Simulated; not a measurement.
A trial cell of ScAlN2, before relaxation:

```
Sc Al N
1.0
     3.38069    0.00000    0.00000
     0.00000    3.38069    0.00000
     0.00000    0.00000    4.78102
Sc Al N
1 1 2
Direct
  0.00000 0.00000 0.00000
  0.50000 0.50000 0.50000
  0.50000 0.00000 0.25000
  0.00000 0.50000 0.75000
```

Level of theory: DFT PBE, scalar-relativistic, plane waves, PAW. Cutoff 420 eV, Gaussian smearing, Γ-centred meshes. Cell and atoms relax first on a coarse mesh and then on a converged one. In between, the cell is made exact in the group found at 0.06 Å. The steps can't lower the symmetry of their start. No spin polarisation.

A guess keeps its type if space group and coordination stay and the shape of the cell changes little (axis ratios within about 15 %, angles within 6°); the volume may change.

**Question.** Does this structure survive the relaxation?

**Answer.** It keeps its type. The symmetry stays P-4m2 (No. 115). The volume per atom shrinks by 8.0 %, from 13.7 to 12.6 Å³. The shortest distance goes from 2.07 Å (Al–N and Sc–N) to 1.95 Å (Al–N). The ratio c/a of the conventional cell changes by a factor of 1.01. Counting neighbours within 15 % of an atom's shortest distance, the start has Al 4, N 4, Sc 4 and the end Al 4, N 4, Sc 4.

The last run used an 8×8×6 mesh (in the run's order of axes) for its 4-atom cell and Gaussian smearing of 0.02 eV. Symmetry constrained the relaxation, so the result can be a saddle point. Another cell of ScAlN2 relaxed alike, in R-3m, lies 94 meV/atom lower, so this cell isn't the stable form at this level.

Wall time of the runs with 4 atoms in the input, where recorded: PBE single point, 1.3 s; PBE cell relaxation (3 runs), 11 to 17 s each. They ran on one thread of Intel Xeon 6975P-C (Granite Rapids). Launch command: `dft run input.yaml --threads 1 --pin off --max-ram 2560MiB --backend cpu --events-out ev --progress --plain --runs-dir out`. Each time covers all that its run computed. The hosts were shared, so the times are rough. The program was a development build.
